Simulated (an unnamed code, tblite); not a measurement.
# PdS₂ with GFN1-xTB from a Python script

These are simulated results from tblite 0.8.0, not measurements. The cell was built from a prototype and was relaxed with r2SCAN in plane waves (unnamed code). It may be hypothetical. It is a single sheet, repeated along a and b, with vacuum along c. All runs are without spin polarisation.

The sheet's in-plane cell has a = 3.885 Å, b = 3.885 Å (γ = 120.0°), and its outermost atoms lie 2.07 Å apart along the normal. Around Pd lie 6 S at 2.47 Å; around S lie 1 S at 2.07 Å and 3 Pd at 2.47 Å.

tblite solves periodic systems at the zone centre alone, so the script builds a cluster of 3×3×1 conventional cells (27 atoms), which folds in a coarse mesh of k points.

The script, run.py:

```python
import json
from ase import Atoms
from ase.build import make_supercell
from ase.units import Bohr, GPa, Hartree
from tblite.interface import Calculator

atoms = Atoms(['Pd', 'S', 'S'],
              cell=[[3.885064, 0.0, 0.0], [-1.942532, 3.364564, 0.0], [0.0, 0.0, 30.184031]],
              scaled_positions=[[0.333333, 0.666667, 0.298171], [0.666667, 0.333333, 0.332395], [0.666667, 0.333333, 0.263946]],
              pbc=True)
cluster = make_supercell(atoms, [[3, 0, 0], [0, 3, 0], [0, 0, 1]])
calc = Calculator('GFN1-xTB', cluster.numbers, cluster.positions / Bohr, lattice=cluster.cell[:] / Bohr, periodic=cluster.pbc)
calc.set('temperature', 0.02 / Hartree)
calc.set('max-iter', 150)
res = calc.singlepoint()
levels = res.get('orbital-energies') * Hartree
nv = round(res.get('orbital-occupations').sum() / 2)
cells = len(cluster) // len(atoms)
out = {'energy_per_cell': res.get('energy') * Hartree / cells, 'homo': levels[nv - 1], 'lumo': levels[nv],
       'stress': (-res.get('virial') * Hartree / cluster.get_volume() / GPa).tolist(), 'charges': res.get('charges')[:len(atoms)].tolist(), 'electrons': 2 * nv / cells}
json.dump(out, open('results.json', 'w'))
for key, value in out.items():
    print(key, value)
```

Command: `python run.py`.

What it printed:

```
------------------------------------------------------------
  cycle        total energy    energy error   density error
------------------------------------------------------------
      1     -107.2258296551  -1.0719479E+02   7.6263936E-01
      2     -107.3489314522  -1.2310180E-01   4.0385781E-01
      3     -107.3124642729   3.6467179E-02   1.8976525E-01
      4     -107.3779861176  -6.5521845E-02   2.4335834E-03
      5     -107.3779950526  -8.9349110E-06   9.0066847E-04
      6     -107.3779718079   2.3244662E-05   1.2992129E-03
      7     -107.3780009234  -2.9115510E-05   5.3626169E-05
      8     -107.3780009270  -3.5847876E-09   1.7704802E-05
------------------------------------------------------------

energy_per_cell -324.65602597211847
homo -9.632951874811143
lumo -9.632922031270105
stress [[0.11431407255157876, -4.40371425592814e-05, 2.7547032268599225e-10], [-4.4037142559283116e-05, 0.11426307920540947, -1.6271507592996053e-10], [2.754703036693224e-10, -1.6271506366086536e-10, -0.12045808278644596]]
charges [-0.042261196583835425, 0.02110716669944881, 0.021102265927439814]
electrons 22.0
```

The cycle table is in hartree for the whole cluster, and the lines after it are in eV (the energy for one cell). The printed stress is in GPa and positive in compression, and the pressure is its mean diagonal, here averaged over the vacuum too.

GFN1-xTB gives no gap at the points read. On the same cell, plane-wave PBE (unnamed code, 12×12×1 k points and the special points) gives no gap at the points read and r2SCAN no gap at the points read; on shared hosts these took about 20 and 53 core-seconds on the 3-atom cell.

xTB was fitted mostly to molecules, and a small cluster samples few k points, so gaps, pressures and kinks along a curve can be far from a solid's.

The runs are scalar-relativistic, without spin-orbit coupling.
